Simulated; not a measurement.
Input and output of a relaxation of cell and atoms on PbHfO3 in the cubic perovskite structure (a plane-wave code, PBEsol). It starts from the PBE minimum.

```yaml
crystal:
  lattice:
    - [4.1659153214, 0.0, 0.0]
    - [0.0, 4.1659153214, 0.0]
    - [0.0, 0.0, 4.1659153214]
  atoms:
    - { symbol: Pb, position: [0.0, 0.0, 0.0] }
    - { symbol: Hf, position: [0.5, 0.5, 0.5] }
    - { symbol: O, position: [0.5, 0.5, 0.0] }
    - { symbol: O, position: [0.5, 0.0, 0.5] }
    - { symbol: O, position: [0.0, 0.5, 0.5] }
kpoints:
  mp_grid: { grid: [6, 6, 6] }
hamiltonian:
  xc: pbesol
scf:
  occupations: { method: fermi_dirac, width: 0.02 }
relax:
  f_tol: 0.005
  cell: {}
output:
  write_density: true
  write_potential: true
  elf: true
  volumetric_format: npy
```

In the abridged output below, numbers in square brackets stand for lines, or ends of lines, that were taken out.
```
Pseudopotential: Pb, paw, valence charge 14, recommended cutoff 420 eV (normal)
Pseudopotential: Hf, paw, valence charge 26, recommended cutoff 420 eV (normal)
Pseudopotential: O, paw, valence charge 6, recommended cutoff 420 eV (normal)
Functional definition: PBEsol
Crystal: 5 atoms, lattice volume = 72.299 Å³
Basis set: ecut = 420 eV, 1365 PW (Γ)
Bands: 35, of which v1, the nominal top of the filled ones, is band 29 counted from 1 (28 counted from 0)
Symmetry: 48 space group operations
Space group: Pm-3m (ITA 221)
[1]
relax step 1: F+E_penalty+E_count = -29040.42284480 eV  P = -5.576 GPa  Ω = 72.299 Å³
--- Relaxed structure (5 steps of the walk, 5 accepted, 2 SCFs on fresh bases) ---
[2]
```

Task: Give the withheld lines. They hold the relaxed structure, the count of irreducible k points.

Result:
```
[1]
k-points: 20 of 216
[2]
  F+E_penalty+E_count = -29040.46652369 eV
  cell:  # Å, volume = 69.8779 Å³
    - [4.118888, 0.000000, 0.000000]
    - [0.000000, 4.118888, 0.000000]
    - [0.000000, 0.000000, 4.118888]
  atoms:
    - { symbol: Pb, position: [0.000000, 0.000000, 0.000000] }
    - { symbol: Hf, position: [0.500000, 0.500000, 0.500000] }
    - { symbol: O, position: [0.500000, 0.500000, 0.000000] }
    - { symbol: O, position: [0.500000, 0.000000, 0.500000] }
    - { symbol: O, position: [0.000000, 0.500000, 0.500000] }
```
Only the leading digits can be foreseen; the rest is this run's record.

The walk took 5 steps and changed the volume by -3.3 %. The last SCF, on a fresh basis, lies 8.7 meV an atom below the first. At the end: space group Pm-3m (No. 221), cubic; a = 4.119 Å in the conventional setting, 13.98 Å³ an atom. Pb is surrounded by 12 O at 2.91 Å; Hf is surrounded by 6 O at 2.06 Å; O is surrounded by 2 Hf at 2.06 Å and 4 Pb at 2.91 Å.

Command: `dft run input.yaml --threads 4 --pin off --max-ram 7372MiB --backend cpu --events-out ev --progress --plain --runs-dir out`. It took 4.4 s on 4 threads of Intel(R) Xeon(R) 6975P-C (Granite Rapids) (shared host), load about 0.3 per core; peak host memory 0.49 GiB.

No spin polarisation. The prototype was imposed, so other structures may be more stable.
